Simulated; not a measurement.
# Equation of state of bismuth, A7 rhombohedral

Computed with an electronic-structure code, DFT, PBEsol, plane waves (420 eV) with PAW, scalar-relativistic. The PAW files were generated under PBE, with cores re-solved for the functional.

The cell is scaled uniformly from the relaxed one, with fractional coordinates and shape fixed. Energies are extrapolated to zero smearing, pressures are those at the given smearing. Because the bonds are stretched with the cell, B₀ of this curve lies above the true bulk modulus of such a structure. Magnetic state: spin not included.

| V (Å³/atom) | E − E₀ (meV/atom) | P (GPa) |
| --- | --- | --- |
| 30.295 | 100.1 | 8.73 |
| 31.672 | 41.0 | 5.15 |
| 33.049 | 9.6 | 2.30 |
| 34.426 | 0.0 | 0.03 |
| 35.803 | 7.9 | -1.78 |
| 37.180 | 29.8 | -3.23 |
| 38.557 | 62.9 | -4.37 |

(1) Fit a third-order Birch-Murnaghan equation.

## Answers

(1) V₀ = 34.44 Å³/atom, B₀ = 51 GPa, B₀′ = 4.6.

Run times: 7 timed runs behind this (PBEsol equation of state; inputs of 2 atoms) needed 2.2 to 3.1 s of wall time each (median 2.7 s), on 4 threads (processor not recorded). The program was a development build.
